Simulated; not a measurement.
Set up this calculation, as the native input.

* Task: relaxation of the atoms
* Functional: PBE
* Potentials or basis: built-in PAW
* Cutoff: 420 eV (not typed: the program's choice for these potentials)
* k mesh: 8 × 8 × 8
* Occupations: fermi-dirac, width 0.05 eV
* Spin: no spin polarisation

Crystal: AlHg.

```
Al Hg
1.0
     0.01534    3.06853    3.06853
     3.06853    0.01534    3.06853
     3.08387    3.08387    0.00000
Al Hg
1 1
Direct
  0.00000 0.00000 0.00000
  0.75000 0.75000 0.75000
```

The cell was built by a generator and needn't be a form met in nature.

The cell isn't the ideal one: strained by +1 %.

The input as run:

input.yaml

```yaml
crystal:
  lattice:
    - [0.01534265, 3.06853, 3.06853]
    - [3.06853, 0.01534265, 3.06853]
    - [3.08387265, 3.08387265, 0.0]
  atoms:
    - { symbol: Al, position: [0.0, 0.0, 0.0] }
    - { symbol: Hg, position: [0.75, 0.75, 0.75] }
hamiltonian:
  xc: pbe
  pseudopotentials: { kind: paw }
kpoints:
  mp_grid: { grid: [8, 8, 8] }
scf:
  occupations: { method: fermi_dirac, width: 0.05 }
output:
  forces: true
  stress: true
  eigenvalues: true
  write_density: true
  write_potential: true
  elf: true
  volumetric_format: npy
relax:
  f_tol: 0.01
  max_steps: 40
```

Potentials or basis: built-in PAW.

Command:

```console
$ dft run input.yaml --threads 2 --pin off --max-ram 5632MiB --backend cpu --events-out ev --progress --plain --runs-dir out
```

Results of the run:

```json
{
  "Energy gained by relaxing": "0.4 meV/atom",
  "Ionic steps": "3",
  "Pressure after relaxing": "0.0 GPa",
  "Band gap on the k mesh": "none (metal or under the smearing width)"
}
```

Caveat: the thresholds are loose for stress.

It took 9.2 s on 2 threads of Arm Neoverse V2 (shared host), peak memory 0.41 GiB.
